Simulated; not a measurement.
Ho3N: from a coarse screen to converged energies

These are results of DFT PBE, scalar-relativistic, plane waves, PAW, and for the lanthanide a 4f-in-core norm-conserving potential, in the program, not measurements. Each cell gets a short relaxation within its symmetry: 690 eV, a coarse mesh through Γ, smearing of 0.2 eV, at most 16 steps to 0.08 eV/Å and 0.8 GPa. No spin polarisation. Energies are free energies per atom, good to about 0.1 eV/atom between metallic cells, end volumes are rough, and groups of ends are read at 0.1 Å.

The best distinct ends for Ho3N, in the order of the screen (coordination counts Ho atoms around N (those within 1.25 times the shortest such distance or 1.15 times the sum of covalent radii; a plus sign parts nearer from farther groups)):

```csv
cell,form,sites,coordination,k mesh,V (Å³/atom),ΔF (meV/atom)
1,I4/mmm,"Ho 4e, 2a; N 2b",N 6,6×6×4,22.1,0
2,P6_3/mcm,Ho 6g; N 2b,N 6,3×3×3,24.1,24
3,P3m1,"Ho 1c, 1a, 1b; N 1a",N 4,6×6×3,25.8,77
4,P-62m,"Ho 2d, 3f, 1b; N 2c",N 3+2,4×4×3,25.1,147
```

Each was then relaxed again at the same cutoff on a converged mesh (about 0.25 Å⁻¹ or finer for metals, 0.3 Å⁻¹ for insulators) with narrower smearing and tight tolerances.

Question: Does the order hold, and how far do the energies move?

Answer: The order holds; relative to cell 1, the largest shift is 4 meV/atom, for cell 2.

| cell | k mesh | smearing (eV) | V (Å³/atom) | ΔE (meV/atom) | shift from the screen (meV/atom) | gap on mesh (eV) |
| --- | --- | --- | --- | --- | --- | --- |
| 1 | 14×14×14 | 0.10 | 22.2 | 0 | 0 | 0.00 |
| 2 | 6×6×6 | 0.10 | 24.1 | 29 | 5 | 0.00 |
| 3 | 12×12×4 | 0.10 | 25.8 | 72 | -5 | 0.00 |
| 4 | 6×6×6 | 0.10 | 25.0 | 145 | -2 | 0.00 |

Energies count from cell 1; meshes are those of each computed cell. The screen's values are free energies at wide smearing, which favour metallic cells; the refined ones are extrapolated to zero smearing.

For metals, differences of a few meV/atom aren't resolved. Some types were kept out of the candidates beforehand, so the set may lack a known form.

The lanthanide is trivalent by construction, without f bands, f moments or other valences.

Timing: 8 of the runs behind this (PBE cell relaxation; inputs of 4 to 8 atoms) needed 51 s to 5.1 min of wall time each (median 2.6 min), on one thread of Intel Xeon at 2.7 GHz. Launch command: `dft run input.yaml --threads 1 --pin off --max-ram 2816MiB --backend cpu --events-out ev --progress --plain --runs-dir out`. The hosts were shared, so the times are rough. The program was a development build.
